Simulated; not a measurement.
# TlSn from its elements: all-electron against pseudopotential results

```
Tl Sn
1.0
     3.32509    0.00000    0.00000
     0.00000    3.32509    0.00000
     0.00000    0.00000    5.37168
Tl Sn
1 1
Direct
  0.00000 0.00000 0.00000
  0.50000 0.50000 0.50000
```

The cell comes from a relaxation on PAW files under the same functional, begun from a database entry that needn't be the ground state.

Computed with an electronic-structure code; functional PBE, scalar-relativistic. Settings: a Γ-centred 11×11×10 k mesh, Fermi–Dirac smearing of 0.05 eV, no spin polarisation. Methods: LAPW: all electrons, basis error target 0.5 meV/atom; PAW: frozen-core files, cutoff 420 eV.

The elements are taken as Sn alpha-Sn, Tl hcp, each relaxed on PAW files under the same functional and computed by the same method as the compound; zero-point and thermal terms are left out.

Spin–orbit coupling is left out, which matters for the heavy atoms.

(1) What is the formation energy by LAPW, and how far do the other methods lie from it?

(2) Give the LAPW value for one formula unit in kJ/mol.

Answers

(1) 0.047 eV/atom; PAW +0.1 meV/atom. The compound is unstable against these elements; other compounds of the system weren't compared.

(2) 0.047 eV/atom × 2 atoms × 96.485 kJ/(mol·eV) = 9.1 kJ/mol, at zero temperature and without zero-point motion.

Of two timed runs behind this (inputs of 2 atoms), the shorter took 10 s of wall time and the longer 65 s, on one thread of Arm Neoverse V1. Launch command: `dft run input.yaml --threads 1 --pin off --max-ram 2048MiB --backend cpu --events-out ev --progress --plain --runs-dir out`. The hosts were shared, so the times are rough. The program was a development build.
